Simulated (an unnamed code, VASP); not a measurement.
**SiC (V_Si-V_C (Si site 2) axial) in two plane-wave programs**

Aim: how closely do two programs agree when they are given the same cell, functional and k mesh? The cell is taken from a series of runs on this material, whose earlier steps may have relaxed, scaled, displaced or heated it; both programs get it as it stands.

Calculated with the unnamed code; plane waves, with VASP 6.6.1 beside it; PBE.

## (1) The structure

The cell holds 94 atoms: 47 Si and 47 C. Cell: a = 10.718 Å, b = 10.718 Å, c = 10.129 Å, α = 90.0°, β = 90.0°, γ = 120.0°. It derives from SiC (SiC (P6_3mc)). Nearest the centre at fractional (0.667, 0.500, 0.844): Si45 at 2.41 Å, Si35 at 2.41 Å, Si47 at 2.42 Å, C87 at 2.59 Å, C76 at 2.59 Å, C89 at 2.60 Å, C59 at 3.22 Å, C93 at 3.22 Å.

## (2) the unnamed code: single point, PBE, pair 1

The unnamed code runs on its default PAW (the set named soft_2) files.

A single point takes one fixed geometry, so differences don't come from the geometry; what else differs is listed under the comparison.

input.yaml

```yaml
crystal:
  lattice:
    - [9.28241338, 5.35920398, 0.0]
    - [-9.28241348, 5.35920381, 0.0]
    - [0.0, 0.0, 10.12919782]
  atoms:
    - { symbol: Si, position: [0.00128218023, 0.00051991009, 0.50057969492] }
    - { symbol: Si, position: [0.16723674595, 0.33407623176, 0.50057888254] }
    - { symbol: Si, position: [0.33460103716, 0.1675582947, 0.50073573574] }
[... 5 atom lines left out ...]
    - { symbol: Si, position: [0.3344175978, 0.33467578421, 0.74843934148] }
[... 1 atom line left out ...]
    - { symbol: Si, position: [0.16789618767, 0.33416943365, 1.00058936431] }
    - { symbol: Si, position: [0.33335723374, 0.16631351392, 1.00048019316] }
    - { symbol: C, position: [0.00065253408, 0.00037991725, 0.18691396124] }
[... 5 atom lines left out ...]
    - { symbol: C, position: [0.00034007059, 0.33356580676, 0.43813669291] }
[... 2 atom lines left out ...]
    - { symbol: C, position: [0.00073328598, 0.16702303692, 0.93774631436] }
[... 1 atom line left out ...]
    - { symbol: C, position: [0.33544127836, 0.33320163845, 0.93746204872] }
[... 1 atom line left out ...]
    - { symbol: Si, position: [0.16756272753, 0.83423931494, 0.50058032946] }
[... 1 atom line left out ...]
    - { symbol: Si, position: [0.00148712428, 0.83444438463, 0.24958865544] }
[... 2 atom lines left out ...]
    - { symbol: Si, position: [0.0003784732, 0.66765700211, 0.74843972683] }
[... 1 atom line left out ...]
    - { symbol: Si, position: [0.3340662652, 0.83368938689, 0.74881852234] }
    - { symbol: Si, position: [0.00144298255, 0.50035579296, 1.00048032893] }
    - { symbol: Si, position: [0.16690358216, 0.83367219997, 1.00059000483] }
    - { symbol: Si, position: [0.33408392534, 0.66654311657, 1.00058929825] }
    - { symbol: C, position: [0.00072034944, 0.50035624034, 0.18718896568] }
    - { symbol: C, position: [0.16742278046, 0.83360966035, 0.1869139096] }
    - { symbol: C, position: [0.33414665886, 0.66712654978, 0.18691309707] }
[... 1 atom line left out ...]
    - { symbol: C, position: [0.17056776884, 0.8364392588, 0.68745141517] }
    - { symbol: C, position: [0.33131698177, 0.6674407207, 0.6874516046] }
    - { symbol: C, position: [0.00198608843, 0.83494334548, 0.43599484936] }
    - { symbol: C, position: [0.16713134151, 0.66714802344, 0.43813706525] }
    - { symbol: C, position: [0.33281452302, 0.50035751121, 0.43599359231] }
    - { symbol: C, position: [-0.00063870168, 0.6651611558, 0.93746329067] }
    - { symbol: C, position: [0.16774107702, 0.50035649077, 0.93804509586] }
[... 2 atom lines left out ...]
    - { symbol: Si, position: [0.66740047869, 0.33385288947, 0.50231641782] }
[... 2 atom lines left out ...]
    - { symbol: Si, position: [0.66740005878, 0.16627199989, 0.24958587582] }
[... 5 atom lines left out ...]
    - { symbol: Si, position: [0.66740081301, 0.33114369631, 1.00080489716] }
[... 3 atom lines left out ...]
    - { symbol: C, position: [0.83416942502, 0.16710408055, 0.1869133993] }
[... 5 atom lines left out ...]
    - { symbol: C, position: [0.83419060094, 8.858675e-05, 0.43813749916] }
[... 3 atom lines left out ...]
    - { symbol: Si, position: [0.50089640098, 0.50035746173, 0.50231794856] }
[... 2 atom lines left out ...]
    - { symbol: Si, position: [0.5008258355, 0.83373560233, 0.25030415517] }
[... 1 atom line left out ...]
    - { symbol: Si, position: [0.83443442297, 0.50035694777, 0.25106007018] }
[... 2 atom lines left out ...]
    - { symbol: Si, position: [0.49817421074, 0.50035280087, 1.00080665385] }
[... 1 atom line left out ...]
    - { symbol: Si, position: [0.83663119884, 0.66958256671, 1.00080724679] }
    - { symbol: C, position: [0.50188785708, 0.5003564681, 0.18648475846] }
    - { symbol: C, position: [0.66739921005, 0.83367614165, 0.18718955088] }
    - { symbol: C, position: [0.83291414639, 0.66587073432, 0.18648593942] }
    - { symbol: C, position: [0.48031904707, 0.50035433311, 0.68178950069] }
    - { symbol: C, position: [0.6673991778, 0.83315466056, 0.68759137252] }
    - { symbol: C, position: [0.85447134394, 0.68742798822, 0.68179215081] }
[... 1 atom line left out ...]
    - { symbol: C, position: [0.66739935648, 0.66686188561, 0.43841337061] }
    - { symbol: C, position: [0.83390459681, 0.50035665701, 0.43841261106] }
    - { symbol: C, position: [0.50259626953, 0.66750820554, 0.93746258541] }
    - { symbol: C, position: [0.83220318993, 0.83231261198, 0.93746292181] }
  host:
    repeats: [2, 2, 1]
    atoms:
      - { symbol: Si, position: [0.0, 0.0, 0.49984857] }
      - { symbol: Si, position: [0.33333333, 0.66666667, 0.49984857] }
      # ... 22 more atoms of the perfect host
basis:
  ecutwfc: 420
  xc_grid: 2
hamiltonian:
  xc: pbe
kpoints:
  mp_grid: { grid: [1, 1, 1] }
magnetization:
  spin_polarized: true
  initial_magnetization: 2
  spin_locking: { lock_magnetization: hard }
scf:
  occupations: { method: fermi_dirac, width: 0.01 }
  max_iter: 60
  n_extra_bands: 16
  lower_state_search: "off"
output:
  forces: true
checkpoint:
  read: "../exc.ground.q0_M2.run"
  write: "../exc0_q0_M2.ground.l1.6.run"
  compress: false
  write_wavefunctions: false
  write_every: 100000
```

Command:

```
$ dft run input.yaml --threads 4 --pin off --max-ram 14131MiB --backend cpu --events-out ev --progress --plain --runs-dir out
```

Numbers of over 12 decimals in the logs are rounded to 6 here.

Log:

```text
Warning: at least one further symmetry operation maps every atom of the structure, as the run holds it, onto an atom to within 1.18e-5 (fractional), and is not used: to satisfy it, and what else the atoms miss by up to 2.00e-5, twice crystal.symmetry.tolerance (1.0e-5), an atom would have to move by the tolerance or more, and atoms are only ever moved by less. The run uses 1 unitary operations. The run imposes no operation that its atoms and lattice do not hold. Figures that only the operations left out would make equal are not made equal, and some can differ by far more than the structure misses those operations by: [rest of the remark cut]
Warning: the band count 205 (scf.n_extra_bands) hosts the net moment |M| = 2.0000 μB (N_el = 376) but caps the reachable moment at 2·n_bands − N_el = 34.0000 μB, below the 283 bands that the automatic rule leaves for it — a moment growing past the seed, or the majority channel's smearing tail, pins there with fewer empty majority states than that count leaves; raise or omit scf.n_extra_bands unless the cap is intended
Warning: checkpoint.read: the run can stay near the saved state's solution: 94 site(s) moved relative to the saved geometry (max |Δs| = 8.984e-3 fractional); the SCF starts from the saved state under `checkpoint.density_extrapolation: transplant`, in force with no word given; its orbitals are not used off its sites. A run without `checkpoint.read` takes nothing of the state. A lower free energy from it at the same positions (and U, V and field ramp, if any), with starting moments typed, shows a solution that this start missed, and an equal or higher one rules none out (checkpoint.read, Limitations, in the input reference)
scf.n_extra_bands = 16 over 189 filled bands (N_el = 376.0): the run solves 205 bands
Engine: dft, aarch64-unknown-linux-gnu
Pseudopotentials: kind: paw
Pseudopotential: Si, paw, valence charge 4, recommended cutoff 420 eV (normal), Si.paw
Pseudopotential: C, paw, valence charge 4, recommended cutoff 420 eV (normal), C.paw
Functional definition: PBE
  parameter kappa = 0.804
  parameter beta = 0.066725
  exchange = pbe_x(kappa = kappa, mu = beta*pi^2/3)
  correlation = pbe_c(beta = beta)
Crystal: 94 atoms, lattice volume = 1007.781 Å³
Basis set: ecut = 420 eV, 19671 PW (Γ), exchange–correlation on 144×144×144 points (8 copies of the dense FFT grid, shifted against one another)
Bands: 205, of which v1, the nominal top of the filled ones, is band 188 counted from 1 (187 counted from 0)
Symmetry: 1 space group operations
Space group: P1 (ITA 1), of the structure as read, at distance tolerance 1.0e-4 Å
k-points: 1
Non-local potential: Si, projectors of the file, l = 0: 2, l = 1: 2, l = 2: 2
Non-local potential: C, projectors of the file, l = 0: 2, l = 1: 2, l = 2: 1
PAW form: soft (Blöchl's): semilocal exchange-correlation on the pseudo side does not see the compensation charge
PAW one-centre angular grid: Si, 110 points (default); XC on 64 Gauss nodes
PAW one-centre angular grid: C, 110 points (default); XC on 64 Gauss nodes
Initial density: read from a saved state, or passed on in memory by an earlier SCF of this step, an earlier step, the calling program or the single point that the run made first, carried with its atoms to this geometry
Starting moments: Σ|m| = 2 μB on 94 of 94 sites; this step starts from the density that it was given
Initial wavefunctions: pseudopotential atomic-orbital guess
Functional: x = pbe(κ = 0.804, μ = 0.219515), c = pbe(β = 0.066725)
iter 1 solved again at ethr=1.03e-4 eV; its pass at ethr=3.10e-3 eV (dr2=3.86e-1 eV) is discarded
SCF iter   1: F=—  HF=-41688.513755 eV  |F-HF|=—  |Δ(HF+E_count)|=         —  Δρ=3.66e-3 (↑3.11e-3 ↓3.66e-3)  dr2=3.91e-1  dr2_m=2.20e-2  M=2.000 μB ∫|m|=2.168 μB  β_m=0.30  ethr=1.03e-4  ⟨swp⟩=3.0  Hψ=2845  notcnv=0
preconditioner: auto → Resta (q_TF=auto, 2.315 Å⁻¹)  ε∞=7.4  [insulator: Δε(μ)=0.954 eV  Ē_g=8.975 eV  σ=0.010 eV  W_gap=1.00  n_scr=210 (ndim 8)  ℏωp=22.7 eV  f_vac=0.000  D(μ)=0.00/eV (n_scr^D=0)  ε∞_Penn≈7.4]
spin=Collinear: Resta preconditioning applied to the charge; magnetization (m = ρ↑ − ρ↓) channel mixes plain (no charge-response kernel on spin).
SCF iter   2: F=—  HF=-41688.465693 eV  |F-HF|=—  |Δ(HF+E_count)|=   4.81e-2  Δρ=2.53e-3 (↑2.16e-3 ↓2.53e-3)  dr2=1.83e-1  dr2_m=1.15e-2  M=2.000 μB ∫|m|=2.169 μB  β_m=0.63  ethr=1.03e-4  ⟨swp⟩=2.5  Hψ=433  notcnv=0
[...]
Free energy (F): -41688.434347 eV
Harris-Foulkes:  -41688.434347 eV  (|F-HF|=5.95e-9)
Internal energy: -41688.434347 eV  (E = F + TS)
E sigma→0 (E₀):  -41688.434347 eV
Fermi energy:    9.938776 (↑ 10.320857, ↓ 9.850562) eV
--- Per-component energies (eV) ---
  E_band       = 1189.262202
  E_kinetic    = 6332.343370
  E_local      = -5512.321234  (includes V_loc(G=0)·N_el)
  E_nonlocal   = 2429.904443
  E_hartree    = 1742.377185
  E_xc         = -4940.390443
  E_vxc        = -5116.196228  (∫ρ·V_xc dr)
  E_paw        = -28764.574205  (= ΣΔE_a)
  E_vpaw       = -429.221731  (= ΣTr[D̂ρ^β])
  E_aug_tail   = 0.000573  (compensation charges beyond the density's cutoff)
  E_ewald      = -12975.774036
  E_smearing   = -0.000000  (= −TS)
  E_closure    = -0.000000  (closes the sum)
  Σ components = -41688.434347   (vs F -41688.434347, Δ=0.00e0)
--- Forces (eV/Å), atoms counted from 1 ---
  atom   1  Si    -0.02225417    -0.00434937    -0.06959699
  atom   2  Si     0.01489620    -0.01686696    -0.06950189
  atom   3  Si     0.00000742    -0.01086140    -0.01552318
  atom   4  Si     0.00172080    -0.01259394     0.00849507
  atom   5  Si    -0.01157115     0.00488715     0.00848327
  atom   6  Si     0.01157726     0.00492156     0.00847320
  atom   7  Si    -0.00012291     0.00011865     0.10744410
  atom   8  Si     0.00000545     0.10090743    -0.00025141
  atom   9  Si     0.07636944    -0.30142576     0.02220422
  atom  10  Si     0.02551717     0.00835607     0.05355416
  atom  11  Si    -0.01977222     0.01813774     0.05345734
  atom  12  Si    -0.00004206     0.02285007     0.05588774
  atom  13  C     -0.01880326     0.00909610    -0.03788548
  atom  14  C      0.00133213    -0.02090184    -0.03787227
  atom  15  C      0.00002571    -0.00917060    -0.00097632
  atom  16  C     -0.00322429    -0.38572240     0.00165340
  atom  17  C      0.33542137     0.18962012     0.00153623
  atom  18  C      0.00008252    -0.04060215    -0.00926851
  atom  19  C      0.00617153    -0.01141510     0.01565168
  atom  20  C     -0.01297637     0.00023851     0.01561721
  atom  21  C      0.01297845     0.00027979     0.01557417
  atom  22  C     -0.00011328    -0.00011174    -0.07389099
  atom  23  C     -0.00005213    -0.01683698    -0.01254977
  atom  24  C      0.04404317     0.08700213    -0.03608560
[...]
atom  87  C      0.59033379     0.34115380    -0.12812872
  atom  88  C     -0.03501116     0.02029328    -0.00934018
  atom  89  C      0.00001420    -0.68129933    -0.12822211
  atom  90  C     -0.00625092    -0.01141176     0.01557739
  atom  91  C      0.02697437    -0.01534715     0.01287180
  atom  92  C     -0.02684452    -0.01535030     0.01298306
  atom  93  C      0.09746168    -0.00532762    -0.03611003
  atom  94  C      0.05353263    -0.08173931    -0.03612413
  max |Σ_I F_I| component: 3.19e-5 eV/Å
```

The job ended after 13 s (4 threads of Arm Neoverse V2, shared host; peak memory 1.6 GiB).

## (3) VASP: single point, PBE, pair 1

The same cell, functional, mesh and smearing now go to VASP, with its own data sets.

Lines of VASP's logs that name or quote its potential files are left out.

INCAR

```
SYSTEM = SiC
PREC = Accurate
ENCUT = 520
EDIFF = 1E-06
NELM = 200
ISMEAR = -1
SIGMA = 0.01
LREAL = Auto
ALGO = Normal
GGA = PE
NBANDS = 256
ISPIN = 2
MAGMOM = -0 -0 0 0 0 0 0 0 0 0 0 0 0 -0 -0 0 0 0 0 0 0 0 0 0 -0 -0 -0 -0 0 0 0 0 0 0 0 0 -0 0 -0 0 -0 -0 0 0 0 0 0 0 0 0 0.03 0.03 0 0 0 0 0 0 0 0 0 0 0 0.03 0.03 0.02 0 0.02 0 0 0 0 -0 0 0.03 0.27 0.03 0 0.02 0 0 0 0 -0 0 -0 0.27 0 0.27 0 0 0 0 0
LORBIT = 11
LWAVE = .FALSE.
LCHARG = .FALSE.
ISIF = 2
NUPDOWN = 2
LASPH = .TRUE.
GGA_COMPAT = .FALSE.
NCORE = 2
```

POSCAR

```
SiC
1.0
    9.2824133794      5.3592039794      0.0000000000
   -9.2824134800      5.3592038053      0.0000000000
    0.0000000000      0.0000000000     10.1291978199
Si C
47 47
Direct
    0.0012817780      0.0005194102      0.5005797279
    0.1672369654      0.3340763295      0.5005797279
    0.3346008852      0.1675580678      0.5007358672
[... 5 atom lines left out ...]
    0.3344203522      0.3346776609      0.7484399424
[... 1 atom line left out ...]
    0.1678974920      0.3341700568      0.0005895810
    0.3333566904      0.1663138730      0.0004804841
    0.0001983078      0.5003567791      0.5007358672
[... 5 atom lines left out ...]
    0.0003788408      0.6676569052      0.7484399424
[... 2 atom lines left out ...]
    0.0014425026      0.5003567791      0.0004804841
[... 1 atom line left out ...]
    0.3340842143      0.6665435014      0.0005895810
[... 1 atom line left out ...]
    0.6673995965      0.3338527759      0.5023175500
[... 1 atom line left out ...]
    0.5003652421      0.3333224246      0.2510602166
[... 2 atom lines left out ...]
    0.5017204783      0.1673775348      0.7484399424
[... 1 atom line left out ...]
    0.8330787147      0.3330566530      0.7484399424
    0.5012128742      0.0008546746      0.0005895810
    0.6673995965      0.3311348515      0.0008062660
    0.8335863188      0.1670413969      0.0005895810
    0.5008955933      0.5003567791      0.5023175500
    0.6673995965      0.8331554904      0.5007358672
    0.8339035997      0.6668607823      0.5023175500
[... 1 atom line left out ...]
    0.6673995965      0.6673911336      0.2510602166
    0.8344339510      0.5003567791      0.2510602166
    0.5000994704      0.6660358973      0.7484399424
    0.8346997226      0.8333360234      0.7484399424
    0.4981776689      0.5003567791      0.0008062660
    0.6673995965      0.8343996852      0.0004804841
    0.8366215241      0.6695787067      0.0008062660
[... 2 atom lines left out ...]
    0.3340792377      0.1670364203      0.1871890029
[... 2 atom lines left out ...]
    0.3346010666      0.1675582492      0.6875911517
[... 5 atom lines left out ...]
    0.3354421433      0.3332028191      0.9374628070
[... 3 atom lines left out ...]
    0.0001981265      0.5003567791      0.6875911517
[... 5 atom lines left out ...]
    0.9993570498      0.6651602723      0.9374628070
[... 3 atom lines left out ...]
    0.6673995965      0.3348443329      0.1864856729
[... 2 atom lines left out ...]
    0.6673995965      0.3132805023      0.6817903158
[... 1 atom line left out ...]
    0.5008946484      0.3338518310      0.4384132857
[... 2 atom lines left out ...]
    0.5002456365      0.1683993259      0.9374628070
[... 1 atom line left out ...]
    0.8345535565      0.3355532859      0.9374628070
    0.5018871503      0.5003567791      0.1864856729
    0.6673995965      0.8336771379      0.1871890029
    0.8329120427      0.6658692253      0.1864856729
    0.4803233197      0.5003567791      0.6817903158
    0.6673995965      0.8331553091      0.6875911517
    0.8544758733      0.6874330559      0.6817903158
[... 1 atom line left out ...]
    0.6673995965      0.6668617273      0.4384132857
    0.8339045447      0.5003567791      0.4384132857
    0.5025961033      0.6675107391      0.9374628070
    0.8322030897      0.8323142324      0.9374628070
```

KPOINTS

```
Automatic mesh
0
Gamma
1 1 1
0 0 0
```

PAW data sets: Si and C (PBE family, release 64).

Command:

```
$ mpirun -np 8 vasp_gam
```

Log:

```text
[banner, memory and clock lines left out]
running    8 mpi-ranks, on    1 nodes
[...]
LDA part: xc-table for (Slater+PW92), standard interpolation
 POSCAR, INCAR and KPOINTS ok, starting setup
[...]
entering main loop
       N       E                     dE             d eps       ncg     rms          rms(c)
DAV:   1     0.224528383311E+04    0.22453E+04   -0.19516E+05  1024   0.140E+03
DAV:   2    -0.531818818476E+03   -0.27771E+04   -0.25986E+04  1328   0.280E+02
DAV:   3    -0.778980860841E+03   -0.24716E+03   -0.24403E+03  1248   0.807E+01
DAV:   4    -0.785670946359E+03   -0.66901E+01   -0.66571E+01  1248   0.148E+01
[...]
DAV:  16    -0.699800646641E+03   -0.35207E-05   -0.31849E-06   952   0.364E-03    0.405E-03
DAV:  17    -0.699800648321E+03   -0.16801E-05   -0.80918E-07   712   0.181E-03    0.182E-03
DAV:  18    -0.699800648640E+03   -0.31907E-06   -0.17158E-07   608   0.841E-04
   1 F= -.69980065E+03 E0= -.69980065E+03  d E =-.152130E-13  mag=     2.0000
```

Parts of OUTCAR (step 3):

```text
  FREE ENERGIE OF THE ION-ELECTRON SYSTEM (eV)
  ---------------------------------------------------
  free  energy   TOTEN  =      -699.8006486403 eV

  energy  without entropy=     -699.8006486403  energy(sigma->0) =     -699.80064864

 magnetization (x)
# of ion       s       p       d       tot
------------------------------------------
    1       -0.000  -0.000   0.000  -0.001
    2       -0.000  -0.000   0.000  -0.001
    3       -0.000  -0.000   0.000  -0.000
    4       -0.000   0.000   0.000  -0.000
    5       -0.000   0.000   0.000  -0.000
    6       -0.000   0.000   0.000  -0.000
    7       -0.001   0.006   0.000   0.005
    8       -0.000   0.001   0.000   0.001
    9       -0.002  -0.004   0.000  -0.005
   10        0.000   0.001   0.000   0.001
   11        0.000   0.001   0.000   0.001
   12       -0.000   0.000   0.000  -0.000
   13       -0.000  -0.000   0.000  -0.000
[...]
--------------------------------------------------
tot          0.056   0.949   0.000   1.005
```

The run ends at a pressure of 0.11 GPa, with forces up to 0.69 eV/Å.

## (4) Comparison

Known differences besides the potentials themselves: VASP starts from the moments at which the unnamed code ended; the cutoff is 420 eV in the unnamed code and 520 eV in VASP (PREC = Accurate, projectors in real space); site moments are counted in spheres of each program's own size. Total energies have different zeros and are not compared.

The two programs side by side:

```csv
quantity,unnamed code,VASP,difference
"total moment, fixed by the input (μB)",2.00,2.00,0.00
moment on C87 (μB),0.27,0.26,+0.01
moment on C89 (μB),0.27,0.26,+0.01
moment on C76 (μB),0.27,0.26,+0.01
```

Forces on 10 of the 94 atoms, those with the largest forces and the largest differences (eV/Å; atoms numbered as in POSCAR):

```csv
atom,"unnamed code x, y, z","VASP x, y, z"
C51,"-0.003, -0.386, 0.002","-0.006, -0.388, 0.003"
C64,"0.003, -0.386, 0.002","0.006, -0.388, 0.003"
C65,"0.332, 0.196, 0.002","0.333, 0.199, 0.003"
C76,"-0.590, 0.341, -0.128","-0.590, 0.340, -0.128"
C77,"-0.332, 0.196, 0.002","-0.333, 0.199, 0.003"
C81,"-0.044, 0.087, -0.036","-0.048, 0.081, -0.044"
C83,"-0.098, -0.005, -0.036","-0.094, 0.001, -0.044"
C87,"0.590, 0.341, -0.128","0.590, 0.340, -0.128"
C89,"0.000, -0.681, -0.128","0.000, -0.681, -0.128"
C94,"0.054, -0.082, -0.036","0.046, -0.082, -0.044"
```

The forces differ by 2.4 meV/Å r.m.s., which is 2.1 % of the r.m.s. force of 0.116 eV/Å (both taken over all components).

(Part 1 of 3 ends here.)

[Lines on the potential files, build, host, timing and source positions are cut from VASP's logs without a mark.]

[Logs are printed without paths, hosts, clocks, repeated set-up lines and the standing remarks that a program may print on its own settings, such as how far it seeks lower states.]

[Hosts, paths, dates, database ids (printed as entryN), source tags and the programs' standing remarks are cut or masked in the printed files.]

[VASP runs that did not converge can be left out without a line of their own.]
